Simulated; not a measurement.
# The perfect zigzag graphene nanoribbon (N = 9, H edges)

What gap, if any, does the zigzag graphene nanoribbon (N = 9, H edges) have, and how does it change with the functional and under strain?

Main program and level: unnamed code; DFT PBE, plane waves, PAW; relaxation of a wire's period, in the first sound run; inputs show where later runs differ.

This is a report of a sequence of runs, with most program output left out.

### 1. Set-up

The cell holds 20 atoms: 2 H and 18 C. Its edges and angles: a = 26.890 Å, b = 7.000 Å, c = 2.460 Å, α = 90.0°, β = 90.0°, γ = 90.0°. Vacuum lies along a and b. The structure's axis is c.

### 2. Relaxing the period

Band widths follow the bond lengths, so the wire is relaxed first. The atoms and the third cell vector are free; the box across stays fixed as vacuum. Moments are seeded so that a magnetic state can form if it lies lower. A Fermi-Dirac smearing is set since the result may be a metal. The pressure printed is a third of the stress's trace over the whole box, vacuum included; only the stress along the axis is relaxed.

Contents of input.yaml:

```yaml
crystal:
  lattice:
    - [26.89, 0.0, 0.0]
    - [0.0, 7.0, 0.0]
    - [0.0, 0.0, 2.4595121467]
  atoms:
    - { symbol: H, position: [0.130159911, 0.5, 0.0] }
    - { symbol: C, position: [0.169951655, 0.5, 0.0], spin: 0.5 }
    - { symbol: C, position: [0.275567125, 0.5, 0.0] }
    - { symbol: C, position: [0.328374861, 0.5, 0.0] }
    - { symbol: C, position: [0.433990331, 0.5, 0.0] }
    - { symbol: C, position: [0.486798066, 0.5, 0.0] }
    - { symbol: C, position: [0.592413537, 0.5, 0.0] }
    - { symbol: C, position: [0.645221272, 0.5, 0.0] }
    - { symbol: C, position: [0.750836742, 0.5, 0.0] }
    - { symbol: C, position: [0.803644478, 0.5, 0.0] }
    - { symbol: C, position: [0.196355522, 0.5, 0.5] }
    - { symbol: C, position: [0.249163258, 0.5, 0.5] }
    - { symbol: C, position: [0.354778728, 0.5, 0.5] }
    - { symbol: C, position: [0.407586463, 0.5, 0.5] }
    - { symbol: C, position: [0.513201934, 0.5, 0.5] }
    - { symbol: C, position: [0.566009669, 0.5, 0.5] }
    - { symbol: C, position: [0.671625139, 0.5, 0.5] }
    - { symbol: C, position: [0.724432875, 0.5, 0.5] }
    - { symbol: C, position: [0.830048345, 0.5, 0.5], spin: -0.5 }
    - { symbol: H, position: [0.869840089, 0.5, 0.5] }
magnetization:
  spin_polarized: true
kpoints:
  mp_grid: { grid: [1, 1, 33] }
scf:
  occupations: { method: fermi_dirac, width: 0.05 }
hamiltonian:
  xc: pbe
relax:
  cell: { fix: [a, b, alpha, beta, gamma] }
  max_steps: 60
```

Run with:

```
$ dft run input.yaml --threads 4 --pin off --max-ram 16384MiB --backend cpu --events-out ev --progress --plain --runs-dir out
```

Wall time 2.8 min (4 threads of Intel Xeon Platinum 8259CL at 2.50GHz (Skylake/Cascade Lake), shared host); peak memory 1.4 GiB.

Relaxation path:

| step | energy less that of the first step (eV) | largest force component (eV/Å) | pressure (GPa) | volume (Å³) |
| --- | --- | --- | --- | --- |
| 1 | 0.0000 | 1.6204 | 0.80 | 462.95 |
| 2 | -0.0500 | 0.7357 | 0.27 | 463.72 |
| 3 | -0.0620 | 0.0292 | 0.10 | 463.73 |
| 4 | -0.0618 | 0.0072 | 0.02 | 463.96 |
| 5 | -0.0618 | 0.0011 | 0.04 | 463.90 |
| 6* | -0.0629 | 0.0010 | 0.04 | 463.90 |

Relaxation steps marked * repeat the geometry before them on a plane-wave basis chosen anew for their cell, so energy and pressure can jump there.

Forces are held to the 4 operations that the run works with; a distortion that breaks them can't arise in this run.

```csv
cell as run,before,after,change
c (Å),2.460,2.465,+0.2 %
```

The atoms that moved most (Å, along periodic axes as changes of fractional coordinates times the final cell, across vacuum about the mean position):

```csv
atom,dx,dy,dz,length
C10,0.044,0.000,0.000,0.044
C11,-0.044,0.000,0.000,0.044
H20,0.038,0.000,0.000,0.038
H1,-0.038,0.000,0.000,0.038
C18,0.025,0.000,0.000,0.025
C3,-0.025,0.000,0.000,0.025
C9,0.022,0.000,0.000,0.022
C12,-0.022,0.000,0.000,0.022
```

Final coordinates:

```cif
data_structure
_symmetry_space_group_name_H-M 'P 1'
_symmetry_Int_Tables_number 1
_cell_length_a 26.8900
_cell_length_b 7.0000
_cell_length_c 2.4646
_cell_angle_alpha 90.000
_cell_angle_beta 90.000
_cell_angle_gamma 90.000
_cell_volume 463.90
loop_
_atom_site_label
_atom_site_type_symbol
_atom_site_fract_x
_atom_site_fract_y
_atom_site_fract_z
_atom_site_occupancy
H1 H 0.12874 0.50000 0.00000 1
C2 C 0.16935 0.50000 0.00000 1
C3 C 0.27463 0.50000 0.00000 1
C4 C 0.32780 0.50000 0.00000 1
C5 C 0.43373 0.50000 0.00000 1
C6 C 0.48678 0.50000 0.00000 1
C7 C 0.59271 0.50000 0.00000 1
C8 C 0.64579 0.50000 0.00000 1
C9 C 0.75167 0.50000 0.00000 1
C10 C 0.80530 0.50000 0.00000 1
C11 C 0.19470 0.50000 0.50000 1
C12 C 0.24833 0.50000 0.50000 1
C13 C 0.35421 0.50000 0.50000 1
C14 C 0.40729 0.50000 0.50000 1
C15 C 0.51322 0.50000 0.50000 1
C16 C 0.56627 0.50000 0.50000 1
C17 C 0.67220 0.50000 0.50000 1
C18 C 0.72537 0.50000 0.50000 1
C19 C 0.83065 0.50000 0.50000 1
H20 H 0.87126 0.50000 0.50000 1
```

This step gave:

| Property | Result |
| --- | --- |
| energy at zero smearing | -4548.2455 eV |
| absolute moment | 0.9407 μB |
| cell length along the wire | 2.465 Å |

The cell's length comes to 2.465 Å with an absolute moment of 0.94 μB a cell.

### 3. Bands of the perfect wire

This step: DFT PBE, plane waves, PAW; bands of a perfect wire.

At the relaxed period the bands are computed along the axis; those that cross an energy going forward count the channels that a perfect wire would open there.

Contents of input.yaml:

```yaml
crystal:
  lattice:
    - [26.89, 0.0, 0.0]
    - [0.0, 7.0, 0.0]
    - [0.0, 0.0, 2.4645548584]
  atoms:
    - { symbol: H, position: [0.128738689, 0.5, 0.0] }
    - { symbol: C, position: [0.169353589, 0.5, 0.0], spin: 0.16 }
    - { symbol: C, position: [0.274627006, 0.5, 0.0] }
    - { symbol: C, position: [0.327802929, 0.5, 0.0] }
    - { symbol: C, position: [0.433727057, 0.5, 0.0] }
    - { symbol: C, position: [0.486778213, 0.5, 0.0] }
    - { symbol: C, position: [0.592709941, 0.5, 0.0] }
    - { symbol: C, position: [0.645788878, 0.5, 0.0] }
    - { symbol: C, position: [0.751669268, 0.5, 0.0], spin: -0.09 }
    - { symbol: C, position: [0.805297518, 0.5, 0.0], spin: 0.07 }
    - { symbol: C, position: [0.194702503, 0.5, 0.5], spin: -0.07 }
    - { symbol: C, position: [0.248330744, 0.5, 0.5], spin: 0.09 }
    - { symbol: C, position: [0.354211112, 0.5, 0.5] }
    - { symbol: C, position: [0.407290039, 0.5, 0.5] }
    - { symbol: C, position: [0.51322176, 0.5, 0.5] }
    - { symbol: C, position: [0.56627292, 0.5, 0.5] }
    - { symbol: C, position: [0.672197067, 0.5, 0.5] }
    - { symbol: C, position: [0.725373001, 0.5, 0.5] }
    - { symbol: C, position: [0.830646433, 0.5, 0.5], spin: -0.16 }
    - { symbol: H, position: [0.871261332, 0.5, 0.5] }
magnetization:
  spin_polarized: true
kpoints:
  mp_grid: { grid: [1, 1, 33] }
  band_path: { path: ["Γ", Z], npoints: 50 }
scf:
  occupations: { method: fermi_dirac, width: 0.05 }
hamiltonian:
  xc: pbe
output:
  dos: { e_range: [-5, 4] }
  write_potential: true
  write_density: true
  volumetric_format: npy
  elf: true
```

Wall time 91 s (4 threads); peak memory 1.8 GiB; 5.9 min of CPU time.

Numbers from this step:

```yaml
energy_at_zero_smearing: -4548.2454 eV
band_gap: 0.388 eV
```

Spin density in the ca plane at fractional y = 0.500, with atoms of H and C within 0.2 Å of it.

Ten even steps from '_' (-3.51 × 1e-2 e/Å³) to '@' (6.37 × 1e-2 e/Å³), each cell a mean:
```
--------------------------
--------------------------
------------====----------
----------::____::--------
++++====--::____::--====++
..::--------------------::
::--------========--------
------------::::----------
==------------------------
--------------------------
--------------------------
--------------------------
--------------------------
--------------------------
--------------------------
--------------------------
==------------------------
::::------========------::
------------====----------
@@##==--::::....::::--==##
====--------------------==
--------------------------
--------------------------
--------------------------
```
Columns run along c (2.5 Å), rows up along a (26.9 Å). Atoms in or near the plane, at fractional coordinates: H at (0.00, 0.13), C at (0.00, 0.17), C at (0.00, 0.27), C at (0.00, 0.33), C at (0.00, 0.43), C at (0.00, 0.49), C at (0.00, 0.59), C at (0.00, 0.65), C at (0.00, 0.75), C at (0.00, 0.81), C at (0.50, 0.19), C at (0.50, 0.25), C at (0.50, 0.35), C at (0.50, 0.41) and more.

Valence density in the ca plane at fractional y = 0.500, with atoms of H and C within 0.2 Å of it. It is the smooth field of the valence electrons, not physical close to the nuclei.

Ten even steps from '0' (0.0 e/Å³) to '9' (2.0 e/Å³), each cell a mean:
```
0000000000000
0000000000000
0000012210000
1123579975321
8887765567788
9975322223579
4556899998655
2234689986432
9986544445689
9986433334689
3345789987543
3456799997654
9975432234579
9987654456789
2234689986432
5567888888765
9974321123479
8888776677888
1123589985321
6778887788877
9753110011357
1000000000000
0000000000000
0000000000000
```
Columns run along c (2.5 Å), rows up along a (26.9 Å). Atoms in or near the plane, at fractional coordinates: H at (0.00, 0.13), C at (0.00, 0.17), C at (0.00, 0.27), C at (0.00, 0.33), C at (0.00, 0.43), C at (0.00, 0.49), C at (0.00, 0.59), C at (0.00, 0.65), C at (0.00, 0.75), C at (0.00, 0.81), C at (0.50, 0.19), C at (0.50, 0.25), C at (0.50, 0.35), C at (0.50, 0.41) and more.

Electrostatic potential energy in the ca plane at fractional y = 0.500, with atoms of H and C within 0.2 Å of it. With pseudopotentials it is smooth inside the atoms' cores, unlike the true potential.

Ten even steps from '_' (-62 eV) to '@' (3 eV), each cell a mean:
```
@@@@@@@@@@@@@@@@@@@@@@@@@@
@@@@@@@@@@@@@@@@@@@@@@@@@@
@@@@@@@@@@%%####%%@@@@@@@@
@@@@@@%%**==::::==**%%@@@@
____--****++====++****--__
..::==##%%%%%%%%%%%%##==::
++****##++::____::++##****
%%%%%%##++::....::++##%%%%
____--**####****####**--__
__..--**%%########%%**--..
####%%##++::____::++##%%##
**######++::____::++######
....==**%%%%%%%%%%%%**==..
____--**##**++++**##**--__
%%%%%%%%++--....--++%%%%%%
==++****++::____::++****++
..::==##%%@@@@@@@@%%##==::
__..--****==----==****--..
@@@@%%%%**==::::==**%%%%@@
::::==**++--....--++**==::
::--**%%@@@@@@@@@@@@%%**--
%%@@@@@@@@@@@@@@@@@@@@@@@@
@@@@@@@@@@@@@@@@@@@@@@@@@@
@@@@@@@@@@@@@@@@@@@@@@@@@@
```
Columns run along c (2.5 Å; values clipped at the 3rd and 97th percentile), rows up along a (26.9 Å). Atoms in or near the plane, at fractional coordinates: H at (0.00, 0.13), C at (0.00, 0.17), C at (0.00, 0.27), C at (0.00, 0.33), C at (0.00, 0.43), C at (0.00, 0.49), C at (0.00, 0.59), C at (0.00, 0.65), C at (0.00, 0.75), C at (0.00, 0.81), C at (0.50, 0.19), C at (0.50, 0.25), C at (0.50, 0.35), C at (0.50, 0.41) and more.

The gap is 0.388 eV, with an absolute moment of 0.94 μB a cell.

### 4. Another level of theory, k-mesh 1×1×25

This step: DFT LDA, plane waves, PAW; bands of a perfect wire at the PBE geometry.

The atoms stay at the PBE geometry and the functional changes. At fixed atoms LDA and the gradient-corrected functionals usually give like bands; this run checks that. Against the first PBE run of this kind, the mesh along the wire has 25 points against 33.

input.yaml: that of step 3 with these lines changed.

```diff
@@ -29,3 +29,3 @@
 kpoints:
-  mp_grid: { grid: [1, 1, 33] }
+  mp_grid: { grid: [1, 1, 25] }
   band_path: { path: ["Γ", Z], npoints: 50 }
@@ -34,8 +34,2 @@
 hamiltonian:
-  xc: pbe
-output:
-  dos: { e_range: [-5, 4] }
-  write_potential: true
-  write_density: true
-  volumetric_format: npy
-  elf: true
+  xc: lda
```

Wall time 76 s (4 threads); peak memory 1.8 GiB.

This step gave:

```
energy at zero smearing : -4403.5657 eV
absolute moment         : 0.6898 μB
band gap                : 0.226 eV
```

The gap is 0.226 eV, against 0.388 eV under PBE at the relaxed period, with an absolute moment of 0.69 μB a cell.

### 5. Another level of theory, k-mesh 1×1×25 (run 2)

This step: DFT PBEsol, plane waves, PAW; bands of a perfect wire at the PBE geometry.

input.yaml: that of step 4 with these lines changed.

```diff
@@ -34,2 +34,2 @@
 hamiltonian:
-  xc: lda
+  xc: pbesol
```

Run time: 76 s. Hardware: 4 threads; peak memory 1.8 GiB; 4.9 min of CPU time.

The gap is 0.344 eV, against 0.388 eV under PBE at the relaxed period, with an absolute moment of 0.86 μB a cell.

### 6. Levels at the same atoms, cutoff 500 eV, k-mesh 1×1×25

This step: DFT r2SCAN, plane waves, PAW; bands of a perfect wire at the PBE geometry.

The atoms stay at the PBE geometry and the functional changes. r2SCAN also reads the kinetic-energy density; it often gives larger moments and wider gaps than PBE, at a higher cost. Against the first PBE run of this kind, the cutoff is 500 eV against 420 and the mesh along the wire has 25 points against 33.

input.yaml: that of step 5 with these lines changed.

```diff
@@ -34,2 +34,2 @@
 hamiltonian:
-  xc: pbesol
+  xc: r2scan
```

Wall time 3.5 min (4 threads); peak memory 2.8 GiB; 14 min of CPU time.

The gap is 0.795 eV, against 0.388 eV under PBE at the relaxed period, with an absolute moment of 1.76 μB a cell.

### 7. Another level of theory, level HSE06, cutoff 420 eV

This step: DFT HSE06, plane waves, PAW; levels of a perfect wire at the PBE geometry.

The atoms stay at the PBE geometry and the functional changes. HSE06 mixes in a quarter of short-range exact exchange, which removes part of the self-interaction that closes gaps; it is dear, so the mesh is thinner and no path is run. Against the first PBE run of this kind, the mesh along the wire has 13 points against 33.

input.yaml: that of step 6 with these lines changed.

```diff
@@ -29,4 +29,3 @@
 kpoints:
-  mp_grid: { grid: [1, 1, 25] }
-  band_path: { path: ["Γ", Z], npoints: 50 }
+  mp_grid: { grid: [1, 1, 13] }
 scf:
@@ -34,2 +33,2 @@
 hamiltonian:
-  xc: r2scan
+  xc: hse06
```

Run time: 4.2 min. Hardware: 4 threads; peak memory 5.9 GiB.

The cell carries a net spin moment of 0.00 μB and an absolute one of 1.60 μB, so the moments cancel.

### 8. Another level of theory, k-mesh 1×1×25 (run 3)

This step: DFT PBE, plane waves, PAW; bands of a perfect wire at the PBE geometry.

The same atoms without spin show what the magnetic order does to the bands. Against the first PBE run of this kind, the mesh along the wire has 25 points against 33.

Contents of input.yaml:

```yaml
crystal:
  lattice:
    - [26.89, 0.0, 0.0]
    - [0.0, 7.0, 0.0]
    - [0.0, 0.0, 2.4645548584]
  atoms:
    - { symbol: H, position: [0.128738689, 0.5, 0.0] }
    - { symbol: C, position: [0.169353589, 0.5, 0.0] }
    - { symbol: C, position: [0.274627006, 0.5, 0.0] }
    - { symbol: C, position: [0.327802929, 0.5, 0.0] }
    - { symbol: C, position: [0.433727057, 0.5, 0.0] }
    - { symbol: C, position: [0.486778213, 0.5, 0.0] }
    - { symbol: C, position: [0.592709941, 0.5, 0.0] }
    - { symbol: C, position: [0.645788878, 0.5, 0.0] }
    - { symbol: C, position: [0.751669268, 0.5, 0.0] }
    - { symbol: C, position: [0.805297518, 0.5, 0.0] }
    - { symbol: C, position: [0.194702503, 0.5, 0.5] }
    - { symbol: C, position: [0.248330744, 0.5, 0.5] }
    - { symbol: C, position: [0.354211112, 0.5, 0.5] }
    - { symbol: C, position: [0.407290039, 0.5, 0.5] }
    - { symbol: C, position: [0.51322176, 0.5, 0.5] }
    - { symbol: C, position: [0.56627292, 0.5, 0.5] }
    - { symbol: C, position: [0.672197067, 0.5, 0.5] }
    - { symbol: C, position: [0.725373001, 0.5, 0.5] }
    - { symbol: C, position: [0.830646433, 0.5, 0.5] }
    - { symbol: H, position: [0.871261332, 0.5, 0.5] }
kpoints:
  mp_grid: { grid: [1, 1, 25] }
  band_path: { path: ["Γ", Z], npoints: 50 }
scf:
  occupations: { method: fermi_dirac, width: 0.05 }
hamiltonian:
  xc: pbe
```

The job ended after 25 s (4 threads; peak memory 1.3 GiB).

The electronic bands at the labelled points (eV, zero at the Fermi level):

| point | band 34 | band 35 | band 36 | band 37 | band 38 | band 39 | band 40 | band 41 |
| --- | --- | --- | --- | --- | --- | --- | --- | --- |
| Γ | -3.27 | -3.12 | -3.11 | -2.60 | 2.10 | 2.88 | 2.93 | 3.03 |
| halfway | -3.69 | -2.88 | -2.03 | -1.30 | 1.38 | 2.19 | 3.15 | 4.14 |
| Z | -2.37 | -2.27 | -2.27 | -0.04 | -0.04 | 1.85 | 1.85 | 2.14 |

Bands cross the Fermi level, where there was a gap of 0.388 eV under PBE at the relaxed period.

### 9. Strain along the wire, period over the relaxed period 1.06, k-mesh 1×1×23

This step: DFT PBE, plane waves, PAW; relaxation at a fixed period.

The period is set to 1.06 times the relaxed one and the atoms relax within it: strain changes bond lengths and angles, which shifts the bands against each other. Against the first PBE run of this kind, the mesh along the wire has 23 points against 33.

The cell differs from the one that the last finished run ended in (c 2.465 → 2.612 Å).

Contents of input.yaml:

```yaml
crystal:
  lattice:
    - [26.89, 0.0, 0.0]
    - [0.0, 7.0, 0.0]
    - [0.0, 0.0, 2.61242815]
  atoms:
    - { symbol: H, position: [0.128738689, 0.5, 0.0] }
    - { symbol: C, position: [0.169353589, 0.5, 0.0], spin: 0.16 }
    - { symbol: C, position: [0.274627006, 0.5, 0.0] }
    - { symbol: C, position: [0.327802929, 0.5, 0.0] }
    - { symbol: C, position: [0.433727057, 0.5, 0.0] }
    - { symbol: C, position: [0.486778213, 0.5, 0.0] }
    - { symbol: C, position: [0.592709941, 0.5, 0.0] }
    - { symbol: C, position: [0.645788878, 0.5, 0.0] }
    - { symbol: C, position: [0.751669268, 0.5, 0.0], spin: -0.09 }
    - { symbol: C, position: [0.805297518, 0.5, 0.0], spin: 0.07 }
    - { symbol: C, position: [0.194702503, 0.5, 0.5], spin: -0.07 }
    - { symbol: C, position: [0.248330744, 0.5, 0.5], spin: 0.09 }
    - { symbol: C, position: [0.354211112, 0.5, 0.5] }
    - { symbol: C, position: [0.407290039, 0.5, 0.5] }
    - { symbol: C, position: [0.51322176, 0.5, 0.5] }
    - { symbol: C, position: [0.56627292, 0.5, 0.5] }
    - { symbol: C, position: [0.672197067, 0.5, 0.5] }
    - { symbol: C, position: [0.725373001, 0.5, 0.5] }
    - { symbol: C, position: [0.830646433, 0.5, 0.5], spin: -0.16 }
    - { symbol: H, position: [0.871261332, 0.5, 0.5] }
magnetization:
  spin_polarized: true
kpoints:
  mp_grid: { grid: [1, 1, 23] }
  band_path: { path: ["Γ", Z], npoints: 50 }
scf:
  occupations: { method: fermi_dirac, width: 0.05 }
hamiltonian:
  xc: pbe
relax:
  max_steps: 40
  f_tol: 0.02
output:
  stress: true
```

Run time: 2.2 min. Hardware: 4 threads; peak memory 2 GiB.

Relaxation path:

```csv
step,energy less that of the first step (eV),largest force component (eV/Å)
1,0.0000,0.8571
2,-0.0633,0.2500
3,-0.0666,0.0459
4,-0.0667,0.0040
```

The run keeps the 4 symmetry operations that it works with, so distortions that break them were not tested.

The atoms that moved most (Å):

```csv
atom,dx,dy,dz,length
C2,0.094,0.000,0.000,0.094
C19,-0.094,0.000,0.000,0.094
H1,0.093,0.000,0.000,0.093
H20,-0.093,0.000,0.000,0.093
C11,0.070,0.000,0.000,0.070
C10,-0.070,0.000,0.000,0.070
C12,0.070,0.000,0.000,0.070
C9,-0.070,0.000,0.000,0.070
```

Final coordinates:

```xyz
20
Lattice="26.8900 0.0000 0.0000 0.0000 7.0000 0.0000 0.0000 0.0000 2.6124" Properties=species:S:1:pos:R:3
H     3.5544    3.5000    0.0000
C     4.6480    3.5000    0.0000
C     7.4362    3.5000    0.0000
C     8.8637    3.5000    0.0000
C    11.6745    3.5000    0.0000
C    13.0981    3.5000    0.0000
C    15.9091    3.5000    0.0000
C    17.3336    3.5000    0.0000
C    20.1429    3.5000    0.0000
C    21.5847    3.5000    0.0000
C     5.3053    3.5000    1.3062
C     6.7471    3.5000    1.3062
C     9.5564    3.5000    1.3062
C    10.9809    3.5000    1.3062
C    13.7919    3.5000    1.3062
C    15.2155    3.5000    1.3062
C    18.0262    3.5000    1.3062
C    19.4538    3.5000    1.3062
C    22.2420    3.5000    1.3062
H    23.3356    3.5000    1.3062
```

This step gave:

```yaml
energy_at_zero_smearing: -4546.5777 eV
absolute_moment: 1.172 μB
band_gap: 0.444 eV
```

The gap is 0.444 eV, against 0.388 eV under PBE at the relaxed period, with an absolute moment of 1.17 μB a cell.

[end of part 1 of 2]

[Logs are printed without paths, hosts, clocks, repeated set-up lines and the standing remarks that a program may print on its own settings, such as how far it seeks lower states.]

[Hosts, paths, dates, database ids (printed as entryN), source tags and the programs' standing remarks are cut or masked in the printed files.]
